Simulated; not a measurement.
**GeSe (CsCl type): a single-point run**

Aim: a sound single-point run of GeSe (CsCl type). The structure is shown as the input types it.

Method: DFT, PBEsol, all-electron LAPW, scalar-relativistic.

1 further run of the same task is left out (it didn't finish). Runs told in other sessions of the task aren't counted.

## Step 1: The system as given

The structure is cubic, space group Pm-3m (No. 221). The conventional cell has a = 3.343 Å, b = 3.343 Å, c = 3.343 Å, α = 90.00°, β = 90.00°, γ = 90.00°. Ge (site symmetry m-3m) has 8 Se at 2.90 Å in its first shell of neighbours. Around Se (site symmetry m-3m) lie 8 Ge at 2.90 Å.

As a file:

```
Ge Se
1.0
     3.34337    0.00000    0.00000
     0.00000    3.34337    0.00000
     0.00000    0.00000    3.34337
Ge Se
1 1
Direct
  0.00000 0.00000 0.00000
  0.50000 0.50000 0.50000
```

## Step 2: Input and run

Contents of input.yaml:

```yaml
crystal:
  lattice:
    - [3.343365448, 0.0, 0.0]
    - [0.0, 3.343365448, 0.0]
    - [0.0, 0.0, 3.343365448]
  atoms:
    - { symbol: Ge, position: [0.0, 0.0, 0.0] }
    - { symbol: Se, position: [0.5, 0.5, 0.5] }
kpoints:
  mp_grid: { grid: [1, 1, 1] }
scf:
  occupations: { method: fermi_dirac, width: 0.05 }
  max_iter: 100
hamiltonian:
  xc: pbesol
  pseudopotentials: { kind: all_electron, lapw: { basis_error: 0.001 } }
output:
  forces: true
  stress: true
  eigenvalues: true
  populations: true
```

Command:

```bash
dft run input.yaml --threads 1 --pin off --max-ram 2048MiB --backend cpu --events-out ev --progress --plain --runs-dir out
```

Q: Will this input give a usable result? If not, why, and what should change?

This run ends as converged. It gives a pressure of 39 GPa, which is large; a structure far from rest gives such values too, whatever the setting.

In the input, kpoints.mp_grid.grid is [1, 1, 1]. Band dispersion is ignored when only one k-point is used.

To check: set kpoints.mp_grid.grid to [15, 15, 15].

Timing: of two timed runs behind this (inputs of 2 atoms), the shorter took 1.4 s of wall time and the longer 25 s, on one thread of Arm Neoverse V1. The hosts were shared, so the times are rough. The program was a development build.
